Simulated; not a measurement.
Theory: DFT PBE, scalar-relativistic, plane waves, PAW. All cells share a 420 eV cutoff and Γ-centred k meshes spaced at most about 0.3 Å⁻¹ (about 0.25 or finer for metals, 2π included). Spin is collinear.

Each guess is relaxed in cell and atoms at zero pressure, on a coarse mesh first where it starts far from rest and then on a converged one. The steps can't lower the symmetry of the start, but it can rise. Energies are static (0 K, no zero-point motion).

Two unrelaxed guesses for VTe8Mo3:

A. (collinear spin from parallel moments)

```yaml
crystal:
  lattice:
    - [2.72330, 0.00000, 0.00000]
    - [-1.36165, 2.35844, 0.00000]
    - [0.00000, 0.00000, 53.61808]
  atoms:
    - { symbol: V, position: [0.00000, 0.00000, 0.00000] }
    - { symbol: Te, position: [0.33333, 0.66667, 0.22446] }
    - { symbol: Te, position: [0.33333, 0.66667, 0.47446] }
    - { symbol: Te, position: [0.33333, 0.66667, 0.72446] }
    - { symbol: Te, position: [0.33333, 0.66667, 0.97446] }
    - { symbol: Te, position: [0.33333, 0.66667, 0.02554] }
    - { symbol: Te, position: [0.33333, 0.66667, 0.27554] }
    - { symbol: Te, position: [0.33333, 0.66667, 0.52554] }
    - { symbol: Te, position: [0.33333, 0.66667, 0.77554] }
    - { symbol: Mo, position: [0.00000, 0.00000, 0.25000] }
    - { symbol: Mo, position: [0.00000, 0.00000, 0.50000] }
    - { symbol: Mo, position: [0.00000, 0.00000, 0.75000] }
```

B. (collinear spin from parallel moments)

```yaml
crystal:
  lattice:
    - [3.73884, 0.00000, 0.00000]
    - [-1.86942, 3.23793, 0.00000]
    - [0.00000, 0.00000, 28.44648]
  atoms:
    - { symbol: V, position: [0.00000, 0.00000, 0.50000] }
    - { symbol: Te, position: [0.66667, 0.33333, 0.18856] }
    - { symbol: Te, position: [0.66667, 0.33333, 0.43856] }
    - { symbol: Te, position: [0.66667, 0.33333, 0.68856] }
    - { symbol: Te, position: [0.66667, 0.33333, 0.93856] }
    - { symbol: Te, position: [0.33333, 0.66667, 0.06144] }
    - { symbol: Te, position: [0.33333, 0.66667, 0.31144] }
    - { symbol: Te, position: [0.33333, 0.66667, 0.56144] }
    - { symbol: Te, position: [0.33333, 0.66667, 0.81144] }
    - { symbol: Mo, position: [0.00000, 0.00000, 0.00000] }
    - { symbol: Mo, position: [0.00000, 0.00000, 0.25000] }
    - { symbol: Mo, position: [0.00000, 0.00000, 0.75000] }
```

Problem. Which guess leads to the lower structure, and by how much?

Solution. A ends lower, by 128 meV/atom. A: P-6m2 at 28.7 Å³/atom → P-6m2 at 31.9 Å³/atom; B: P-3m1 at 28.7 Å³/atom → P-3m1 at 28.0 Å³/atom. Counting Te atoms around Mo and V (those within 1.25 times the shortest such distance or 1.15 times the sum of covalent radii), the end of A and the end of B both have V 6, Mo 6. End of A. Conventional cell: a = 3.566 Å, c = 34.784 Å. V has 6 Te at 2.71 Å; Te on its first site has 3 Mo at 2.74 Å; Mo on a site of symmetry 3m has 6 Te at 2.74 Å; 4 more sites not described. End of B. Conventional cell: a = 3.533 Å, c = 31.041 Å. Around V lie 6 Te at 2.69 Å; Te on its first site is surrounded by 3 Mo at 2.75 Å; Mo on a site of symmetry -3m has 6 Te at 2.75 Å; 4 more sites not described.

Ends held by symmetry can be saddle points. Weakly bound directions are ill-defined at this level, which has no dispersion term (P-6m2, P-3m1), and this can change margins and order among such cells. These runs have no spin–orbit coupling, which can matter for Te. Another magnetic order may lie lower.
